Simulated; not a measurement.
Mo, simple cubic: geometry optimisation

All numbers below come from DFT, PBEsol, plane waves (420 eV) with PAW, scalar-relativistic. The PAW files were generated under PBE, with cores re-solved for the functional.

k-point mesh 12×12×12, Fermi-Dirac smearing 0.1 eV, no spin polarisation. Cell and atoms relax.

Starting structure:

```
Mo
1.0
     2.56293    0.00000    0.00000
     0.00000    2.56293    0.00000
     0.00000    0.00000    2.56293
Mo
1
Direct
  0.00000 0.00000 0.00000
```

**Question.** The pressure at the start is 2.9 GPa. By how much does the volume change?

**Answer.** From 16.83 to 17.07 Å³ per atom, 1.4 %. The final cell has a = 2.575 Å.

**Question.** How much energy does the relaxation gain?

**Answer.** 2.1 meV per atom.

Path of the relaxation (the plane waves are chosen anew near the end, which can shift the energy a little):

```
step  E − E(final) (meV/atom)  V (Å³/atom)  P (GPa)  max force (eV/Å)
   0                     2.09       16.835     2.91             0.000
   1                     1.66       17.275    -2.43             0.000
   2                     0.04       17.071    -0.05             0.000
   3                     0.04       17.067     0.00             0.000
   4                     0.00       17.067     0.00             0.000
```

Time and hardware: the PBEsol relaxation behind this took 1.9 s of wall time on 2 threads of Arm Neoverse V2. The host was shared with other jobs. The program was a development build.
